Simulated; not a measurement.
Structure: CaGeN2 as one 8-atom ordering (I-42d) on the zincblende lattice, at its r2SCAN minimum. It is tetragonal, I-42d (No. 122); conventional cell a = 5.419 Å, c = 7.157 Å, 13.13 Å³ an atom. Around Ca lie 4 N at 2.41 Å; around N lie 2 Ge at 1.87 Å and 2 Ca at 2.41 Å; around Ge lie 4 N at 1.87 Å.

```yaml
crystal:
  lattice:
    - [-2.70944, 2.70944, 3.57844]
    - [2.70944, -2.70944, 3.57844]
    - [2.70944, 2.70944, -3.57844]
  atoms:
    - { symbol: Ca, position: [0.00000, 0.00000, 0.00000] }
    - { symbol: N, position: [0.37500, 0.45453, 0.57953] }
    - { symbol: Ca, position: [0.75000, 0.25000, 0.50000] }
    - { symbol: N, position: [0.20453, 0.62500, 0.07953] }
    - { symbol: Ge, position: [0.50000, 0.50000, 0.00000] }
    - { symbol: N, position: [0.87500, 0.79547, 0.42047] }
    - { symbol: Ge, position: [0.25000, 0.75000, 0.50000] }
    - { symbol: N, position: [0.54547, 0.12500, 0.92047] }
```

The questions ask for values computed with an electronic-structure code on this geometry. Simulation only: non-magnetic, and no claim that this is the phase found in nature.

Given (6×6×6 mesh): With r2SCAN the gap is 3.35 eV and direct, at Γ.

Q: How does the gap change from r2SCAN to PBE+SOC (6×6×6)?

A: With PBE+SOC the gap is 2.83 eV and direct, at Γ. Spin-orbit coupling itself accounts for 0.00 eV. The gap differs by -0.52 eV from r2SCAN's.

Q: How does the gap change from r2SCAN to HSE06 (4×4×4)?

A: With HSE06 the gap is 4.03 eV and direct, at Γ. The gap differs by +0.68 eV from r2SCAN's.

Q: Estimate the gap with PBE0 on 4×4×4.

A: The PBE0 gap is direct at Γ: 4.73 eV. The gap differs by +1.38 eV from r2SCAN's.

Q: What does G0W0@PBE with 313 empty bands, a screening cutoff of 120 eV and a 4×4×4 mesh give?

A: 3.90 eV (the shift on the mesh added to PBE's least gap). G0W0 moves the gap on the mesh from 2.83 eV (PBE) to 3.90 eV (direct at Γ). Renormalisation factors Z lie between 0.76 and 0.81. G0W0 here is at a finite number of bands, screening cutoff and k mesh, not at the basis limit.

Q: What are ε∞ and the Born charges with r2SCAN?

A: The clamped-ion dielectric constant comes out as 5.29 along x and y, 4.97 along z. Born charges, averaged over directions: Ca +2.38, N -2.75, Ge +3.13 e. The program notes that the ground state's band table doesn't vouch for all the bands that the response reads.

Only the levels marked +SOC include spin-orbit coupling.

The meshes of the hybrids are coarse, so their gaps aren't converged to the digits shown.
